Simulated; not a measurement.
# W, dhcp: geometry optimisation

Theory: DFT, RPBE, plane waves (420 eV) with PAW, scalar-relativistic. The PAW files were generated under PBE, with cores re-solved for the functional.

k-point mesh 13×13×4, Fermi-Dirac smearing 0.1 eV, no spin polarisation. Cell and atoms relax.

Starting structure:

```
W
1.0
     2.81941    0.00000    0.00000
    -1.40970    2.44168    0.00000
     0.00000    0.00000    9.20818
W
4
Direct
  0.00000 0.00000 0.00000
  0.00000 0.00000 0.50000
  0.33333 0.66667 0.25000
  0.66667 0.33333 0.75000
```

Problem. What cell does the relaxation end in?

Solution. P6_3/mmc with a = 2.797 Å, c = 9.868 Å (c/a = 3.528); 16.71 Å³ per atom against 15.85 at the start (5.5 %).

Problem. How much energy does the relaxation gain?

Solution. 76.7 meV per atom.

Path of the relaxation (the plane waves are chosen anew near the end, which can shift the energy a little):

```
step  E − E(final) (meV/atom)  V (Å³/atom)  P (GPa)  max force (eV/Å)
   0                    76.68       15.847    14.69             0.000
   1                    47.38       17.369   -10.52             0.000
   2                    13.45       16.828    -2.63             0.000
   3                     1.65       16.557     2.62             0.000
   4                     0.50       16.690     0.31             0.000
   5                     0.45       16.713     0.00             0.000
   6                     0.00       16.713     0.00             0.000
```

Timing: the RPBE relaxation behind this (4 atoms in its input) took 20 s (wall time) on 2 threads of Arm Neoverse V1. Launch command: `dft run input.yaml --threads 2 --pin off --max-ram 5120MiB --backend cpu --events-out ev --progress --plain --runs-dir out`. The host was shared, and the program was a development build.
